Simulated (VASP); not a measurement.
# Se (P6/mmm) in VASP: a series of runs

One crystal, Se, is run at these levels: PBE; tasks: relaxation of cell and atoms, single point.

Program: VASP 6.6.1. These are calculated values, not measurements. Logs are shortened: lines on timing, memory, paths and dates and some standing lists are left out, and cuts for length are marked.

## (1) The crystal as given

It takes space group P6/mmm (No. 191, hexagonal). Conventional cell: a = 3.212 Å, b = 3.212 Å, c = 3.001 Å, α = 90.00°, β = 90.00°, γ = 120.00°. Se (site symmetry 6/mmm) has 8 Se at 3.00 to 3.21 Å as nearest neighbours.

The cell was built by a generator and needn't be a form met in nature.

## (2) Relaxation of cell and atoms, PBE

Input file INCAR:

```
PREC     = Accurate       # precision mode
ENCUT    = 600            # plane-wave cutoff, eV
EDIFF    = 1E-7           # SCF threshold, eV
ISMEAR   = 0              # smearing method
SIGMA    = 0.1            # smearing width, eV
LREAL    = False          # projectors in reciprocal space
LASPH    = True           # aspherical terms in the spheres
NELM     = 100            # most SCF steps
ALGO     = Fast           # electronic algorithm
ISIF     = 3              # what is computed and relaxed
LWAVE    = False          # write WAVECAR
LCHARG   = False          # write CHGCAR
GGA      = PE             # functional
IBRION   = 2              # ionic algorithm
NSW      = 90             # ionic steps
EDIFFG   = -0.04          # ionic threshold
```

Input file KPOINTS:

```
Automatic mesh
0
Gamma
  6 6 6
```

Input file POSCAR:

```
Se
1.0
    3.2117637651      0.0000000000      0.0000000000
   -1.6058818825      2.7814690115      0.0000000000
    0.0000000000      0.0000000000      3.0009917680
Se
1
Direct
    0.0000000000      0.0000000000      0.0000000000
```

Potentials or basis: VASP PAW PBE potentials, release 64 (Se).

Started as:

```
> cat potpaw_PBE.64/Se/POTCAR > POTCAR
> mpirun -np 1 vasp_std > vasp.out
```

OUTCAR:

```text
PREC = Accurate
   ENCUT = 600
   EDIFF = 1E-7
   ISMEAR = 0
   LREAL = False
   LASPH = True
   NELM = 100
   ISIF = 3
   GGA = PE
   IBRION = 2
   NSW = 90
   EDIFFG = -0.04

 ion  position               nearest neighbor table
   1  0.000  0.000  0.000-

  LATTYP: Found a hexagonal cell.
 ALAT       =     3.2117637651
 C/A-ratio  =     0.9343750000

  Lattice vectors:

 A1 = (   3.2117637651,   0.0000000000,   0.0000000000)
 A2 = (  -1.6058818825,   2.7814690115,   0.0000000000)
 A3 = (   0.0000000000,   0.0000000000,   3.0009917680)

Analysis of symmetry for initial positions (statically):
=====================================================================
 Subroutine PRICEL returns:
 Original cell was already a primitive cell.

 Routine SETGRP: Setting up the symmetry group for a
 hexagonal supercell.

 Subroutine GETGRP returns: Found 24 space group operations
 (whereof 24 operations were pure point group operations)
 out of a pool of 24 trial point group operations.

The static configuration has the point symmetry D_6h.

Analysis of symmetry for dynamics (positions and initial velocities):
=====================================================================
 Subroutine PRICEL returns:
 Original cell was already a primitive cell.

 Routine SETGRP: Setting up the symmetry group for a
 hexagonal supercell.

 Subroutine GETGRP returns: Found 24 space group operations
 (whereof 24 operations were pure point group operations)
 out of a pool of 24 trial point group operations.

The dynamic configuration has the point symmetry D_6h.

 Subroutine INISYM returns: Found 24 space group operations
 (whereof 24 operations are pure point group operations),
 and found     1 'primitive' translations

----------------------------------------------------------------------------------------

                                     Primitive cell

  volume of cell :      26.8091

  direct lattice vectors                    reciprocal lattice vectors
     3.211763765  0.000000000  0.000000000     0.311355403  0.179761125  0.000000000
    -1.605881883  2.781469012  0.000000000     0.000000000  0.359522251  0.000000000
     0.000000000  0.000000000  3.000991768     0.000000000  0.000000000  0.333223173

  length of vectors
     3.211763765  3.211763765  3.000991768     0.359522251  0.359522251  0.333223173

  position of ions in fractional coordinates (direct lattice)
     0.000000000  0.000000000  0.000000000

  ion indices of the primitive-cell ions
   primitive index   ion index
                 1           1

----------------------------------------------------------------------------------------

 KPOINTS: Automatic mesh

Automatic generation of k-mesh.
 Grid dimensions read from file:
 generate k-points for:    6    6    6

 Generating k-lattice:

  Cartesian coordinates                     Fractional coordinates (reciprocal lattice)
     0.051892567  0.029960188  0.000000000     0.166666667 -0.000000000  0.000000000
     0.000000000  0.059920375  0.000000000     0.000000000  0.166666667  0.000000000
     0.000000000  0.000000000  0.055537196     0.000000000  0.000000000  0.166666667

  Length of vectors
     0.059920375  0.059920375  0.055537196

  Shift w.r.t. Gamma in fractional coordinates (k-lattice)
     0.000000000  0.000000000  0.000000000

 Subroutine IBZKPT returns following result:
 ===========================================

 Found     28 irreducible k-points:

 Following reciprocal coordinates:
            Coordinates               Weight
  0.000000  0.000000  0.000000      1.000000
  0.166667 -0.000000  0.000000      6.000000
  0.333333  0.000000  0.000000      6.000000
  0.500000 -0.000000  0.000000      3.000000
  0.166667  0.166667  0.000000      6.000000
  0.333333  0.166667  0.000000     12.000000
[... 16 lines left out ...]
  0.166667 -0.000000  0.500000      6.000000
  0.333333  0.000000  0.500000      6.000000
 [... further k-points ...]
   k-points           NKPTS =     28   k-points in BZ     NKDIM =     28   number of bands    NBANDS=      7
   number of dos      NEDOS =    301   number of ions     NIONS =      1
   total plane-waves  NPLWV =  18816
   dimension x,y,z NGX =    28 NGY =   28 NGZ =   24
   dimension x,y,z NGXF=    56 NGYF=   56 NGZF=   48
   ions per type =               1
   NGX,Y,Z   is equivalent  to a cutoff of  14.49, 14.49, 13.30 a.u.
   NGXF,Y,Z  is equivalent  to a cutoff of  28.99, 28.99, 26.59 a.u.
 SYSTEM =  unknown system
   PREC   = accura    normal or accurate (medium, high low for compatibility)
   ISTART =      0    job   : 0-new  1-cont  2-samecut
   ICHARG =      2    charge: 1-file 2-atom 10-const
   ISPIN  =      1    spin polarized calculation?
   LNONCOLLINEAR =      F non collinear calculations
   LSORBIT =      F    spin-orbit coupling
   LASPH  =      T    aspherical Exc in radial PAW
   ENCUT  =  600.0 eV  44.10 Ry    6.64 a.u.   6.41  6.41  5.99*2*pi/ulx,y,z
   NELM   =    100;   NELMIN=  2; NELMDL= -5     # of ELM steps
   EDIFF  = 0.1E-06   stopping-criterion for ELM
   LREAL  =      F    real-space projection
   EDIFFG = -.4E-01   stopping-criterion for IOM
   NSW    =     90    number of steps for IOM
   IBRION =      2    ionic relax: 0-MD 1-quasi-New 2-CG
   NFREE  =      1    steps in history (QN), initial steepest desc. (CG)
   ISIF   =      3    stress and relaxation
   ISYM   =      2    0-nonsym 1-usesym 2-fastsym
   POTIM  = 0.5000    time-step for ionic-motion
   TEBEG  =    0.0;   TEEND  =   0.0 temperature during run
   PSTRESS=    0.0 pullay stress
   NELECT =       6.0000    total number of electrons
   NUPDOWN=      -1.0000    fix difference up-down
   EMIN   =  10.00;   EMAX   =-10.00  energy-range for DOS
   EFERMI =   0.00;   METHOD = LEGACY
   ISMEAR =     0;   SIGMA  =   0.10  broadening in eV -4-tet -1-fermi 0-gaus
   EFERMI_NEDOS =   21; number of points for ismear=-14 and -15
   IALGO  =     68    algorithm
   IMIX   =      4    mixing-type and parameters
     AMIX     =   0.40;   BMIX     =  1.00
     AMIX_MAG =   1.60;   BMIX_MAG =  1.00
  volume/ion in A,a.u.               =      26.81       180.92
  Fermi-wavevector in a.u.,A,eV,Ry     =   0.993950  1.878292 13.441683  0.987936
  Thomas-Fermi vector in A             =   2.125867
   LORBIT       =      0    0 simple, 1 ext, 2 COOP (PROOUT), +10 PAW based schemes
   GGA     = PE    functional components
   LHFCALC =     F    Hartree Fock is set to
   AEXX    =    0.0000 exact exchange contribution
   IVDW    =     0    specifies the selected vdW correction
   LEPSILON=     F    determine dielectric tensor
   LRPA    =     F    only Hartree local field effects (RPA)
 conjugate gradient relaxation of ions
 non-spin polarized calculation
 RMM-DIIS sequential band-by-band and
 Gauss-broadening in eV      SIGMA  =   0.10
  energy-cutoff  :      600.00
  volume of cell :       26.81
 maximum number of plane-waves:       912
 NGX is ok and might be reduce to    28
   NGX = 13   NGY = 13   NGZ = 11

--------------------------------------- Ionic step        1  -------------------------------------------

 number of electron       6.0000000 magnetization

 Free energy of the ion-electron system (eV)
  ---------------------------------------------------
  ext. energy  EPLUGINS =         0.00000000
  ---------------------------------------------------
  free energy    TOTEN  =        -2.85164617 eV

  energy without entropy =       -2.84631971  energy(sigma->0) =       -2.84898294

------------------------ aborting loop because EDIFF is reached ----------------------------------------

  FORCE on cell =-STRESS in cart. coord.  units (eV):
  Direction    XX          YY          ZZ          XY          YZ          ZX
  --------------------------------------------------------------------------------------
  -------------------------------------------------------------------------------------
  Total       -1.4669197     -1.4669197     -1.6381402     -0.0000000     -0.0000000      0.0000000
  in kB      -87.6666272    -87.6666272    -97.8991750     -0.0000000     -0.0000000      0.0000000
  external PRESSURE =     -91.0774765 kB  Pullay stress =       0.0000000 kB
[... 578 lines left out ...]
 k-point    24 :       0.3333    0.0000    0.5000
  band No.  band energies     occupation
      1      -6.1548      2.00000
      2      -2.1089      2.00000
      3       3.1483      2.00000
      4       6.4450      0.00000
      5       9.5629      0.00000
      6      15.0143      0.00000
      7      15.1564      0.00000

 [... further k-points ...]

[... ionic steps 4 to 22 ...]

--------------------------------------- Ionic step       23  -------------------------------------------

 number of electron       6.0000001 magnetization

------------------------ aborting loop because EDIFF is reached ----------------------------------------

  FORCE on cell =-STRESS in cart. coord.  units (eV):
  Direction    XX          YY          ZZ          XY          YZ          ZX
  --------------------------------------------------------------------------------------
  -------------------------------------------------------------------------------------
  Total        0.0486923      0.0486923      0.1926644      0.0000000      0.0000000     -0.0000000
  in kB        3.2245443      3.2245443     12.7587927      0.0000000      0.0000000     -0.0000000
  external PRESSURE =       6.4026271 kB  Pullay stress =       0.0000000 kB
[... 55 lines left out ...]
  energy  without entropy=       -3.2166252319  energy(sigma->0) =       -3.21739071

--------------------------------------- Ionic step       25  -------------------------------------------

 number of electron       6.0000000 magnetization

 Free energy of the ion-electron system (eV)
  ---------------------------------------------------
  ext. energy  EPLUGINS =         0.00000000
  ---------------------------------------------------
  free energy    TOTEN  =        -3.21817320 eV

  energy without entropy =       -3.21665614  energy(sigma->0) =       -3.21741467

 E-fermi :   3.2726     XC(G=0):  -9.5365

 val. band max:        3.1115792563   @ k =   0.1667  -0.0000   0.1667
 cond. band min:       3.3447013798   @ k =   0.1667   0.1667   0.5000
 fundamental gap:      0.2331221235
 Fermi energy:         3.2726358804

 k-point     1 :       0.0000    0.0000    0.0000
  band No.  band energies     occupation
      1     -12.1602      2.00000
      2       2.8890      2.00000
      3       2.8890      2.00000
      4       8.7822      0.00000
      5      10.2295      0.00000
      6      13.1726      0.00000
      7      13.1726      0.00000
[... 258 lines left out ...]
  FREE ENERGIE OF THE ION-ELECTRON SYSTEM (eV)
  ---------------------------------------------------
  free  energy   TOTEN  =        -3.2181732003 eV

  energy  without entropy=       -3.2166561441  energy(sigma->0) =       -3.21741467

 reached required accuracy - stopping structural energy minimisation
```

Run time: 64 s. Hardware: 1 thread of Intel Xeon Platinum 8488C (Sapphire Rapids), shared host; peak memory 0.15 GiB.

What came out:

- Free energy: -3.2182 eV
- Relaxed volume: 24.47 Å³/atom
- Relaxed cell: a = 3.402 Å, b = 3.402 Å, c = 2.441 Å, α = 90.00°, β = 90.00°, γ = 120.00°
- Space group after relaxing (to 0.05 Å): P6/mmm (No. 191)
- Energy gained by relaxing: 366.5 meV/atom
- Ionic steps: 25
- Pressure after relaxing: 0.0 GPa
- Band gap on the k mesh: none (metal or under the smearing width)

The path:
```csv
step,energy change (eV),largest force (eV/Å),pressure (GPa),volume (Å³)
1,0.0000,0.0000,-9.11,26.81
2,-0.1866,0.0000,0.84,21.32
3,-0.1872,0.0000,0.04,21.55
4,-0.1871,0.0000,-0.28,21.65
5,-0.1874,0.0000,-0.24,21.65
6,-0.1875,0.0000,-0.19,21.65
7,-0.1886,0.0000,-0.11,21.64
8,-0.2017,0.0000,-0.10,21.63
9,-0.2217,0.0000,0.74,21.59
10,-0.3188,0.0000,4.38,21.43
11,0.2054,0.0000,30.62,20.79
12,-0.3244,0.0000,5.46,21.39
13,-0.3244,0.0000,5.90,21.38
14,-0.3240,0.0000,6.22,21.37
15,-0.3271,0.0000,5.83,21.45
16,-0.3355,0.0000,4.71,21.71
17,-0.3470,0.0000,2.65,22.22
18,-0.3514,0.0000,-0.81,23.27
19,-0.3525,0.0000,0.15,22.95
20,-0.3561,0.0000,0.12,23.08
21,-0.3636,0.0000,0.15,23.44
22,-0.3661,0.0000,0.61,24.16
23,-0.3660,0.0000,0.64,24.19
24,-0.3665,0.0000,0.12,24.42
25,-0.3665,0.0000,0.01,24.47
```

Final structure:
```yaml
crystal:
  lattice:
    - [3.40238, 0.00000, 0.00000]
    - [-1.70119, 2.94655, 0.00000]
    - [0.00000, 0.00000, 2.44080]
  atoms:
    - { symbol: Se, position: [0.00000, 0.00000, 0.00000] }
```

Levels at points of the mesh, in eV from the Fermi level:
| k point | band 1 | band 2 | band 3 | band 4 | band 5 | band 6 | band 7 |
| --- | --- | --- | --- | --- | --- | --- | --- |
| (0.00, 0.00, 0.00) | -15.43 | -0.38 | -0.38 | 5.51 | 6.96 | 9.90 | 9.90 |
| (0.50, 0.00, 0.00) | -14.32 | -5.42 | -1.60 | 5.38 | 7.61 | 14.47 | 15.69 |
| (0.00, 0.00, 0.50) | -10.92 | -6.98 | 2.75 | 2.75 | 11.26 | 11.65 | 11.91 |
| (0.50, 0.00, 0.50) | -9.76 | -6.04 | -1.59 | 1.70 | 4.61 | 9.86 | 10.45 |

Caveat: the k mesh is coarse (spacing up to 0.38 Å⁻¹), so the values aren't converged.

(Part 1 of 2 ends here.)
